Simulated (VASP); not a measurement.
**Hf: single point with PBE**

Crystal: Hf.

```
Hf
1.0
     0.00000    2.97606    4.68445
     1.71819    0.00000    4.68445
     1.71819    2.97606    0.00000
Hf
2
Direct
  0.16667 0.83333 0.16667
  0.83333 0.16667 0.83333
```

The cell was built by a generator and needn't be a form met in nature.

| Quantity | Value |
| --- | --- |
| Program | VASP 6.6.1 |
| Task | single point |
| Functional | PBE |
| Potentials or basis | VASP PAW PBE potentials, release 64 (Hf_pv) |
| Cutoff | 520 eV |
| k mesh | 6 × 6 × 6 |
| Occupations | gaussian, width 0.1 eV |
| Spin | no spin polarisation |
| Dipole correction | no |
| Further INCAR settings | ALGO = Normal; EDIFF = 1e-06; NBANDS = 17 |

| Quantity | Value |
| --- | --- |
| Pressure | 94.4 GPa |
| Largest force | 0.086 eV/Å |
| Band gap on the k mesh | none (metal or under the smearing width) |

Forces on the atoms (eV/Å):
```
Hf   0.000 -0.086  0.000
Hf   0.000  0.086  0.000
```

Stress tensor (GPa, compression positive):
```
144.54   0.00   0.00
  0.00 146.60   0.00
  0.00   0.00  -7.83
```

Levels at points of the mesh, in eV from the Fermi level:
```
           k point  band 6  band 7  band 8  band 9  band 10  band 11  band 12  band 13  band 14  band 15
(0.00, 0.00, 0.00)  -27.37   -4.67   -2.46   -0.72    -0.67     3.51     3.54     3.86     6.34     6.50
(0.50, 0.00, 0.00)  -25.63   -4.97   -2.22   -1.89    -1.70     0.34     1.83     4.08     4.35     5.66
(0.50, 0.50, 0.00)  -27.37   -3.84   -1.17   -0.72    -0.69    -0.64     3.50     3.53     6.42     6.59
(0.50, 0.00, 0.50)  -25.63   -5.00   -2.27   -1.70    -1.52    -0.60     1.57     4.05     4.85     5.78
(0.00, 0.50, 0.50)  -25.63   -4.95   -2.15   -2.07    -1.71     1.23     2.46     3.36     4.18     5.56
```

It took 30 s on 1 thread of Intel(R) Xeon(R) 6975P-C (Granite Rapids), with other jobs on the host, peak memory 0.21 GiB.

Caveat: the k mesh is coarse (spacing up to 0.37 Å⁻¹), so the values aren't converged; the pressure on the cell as given is tens of GPa. The run has no spin-orbit coupling, so splittings on Hf are missing.
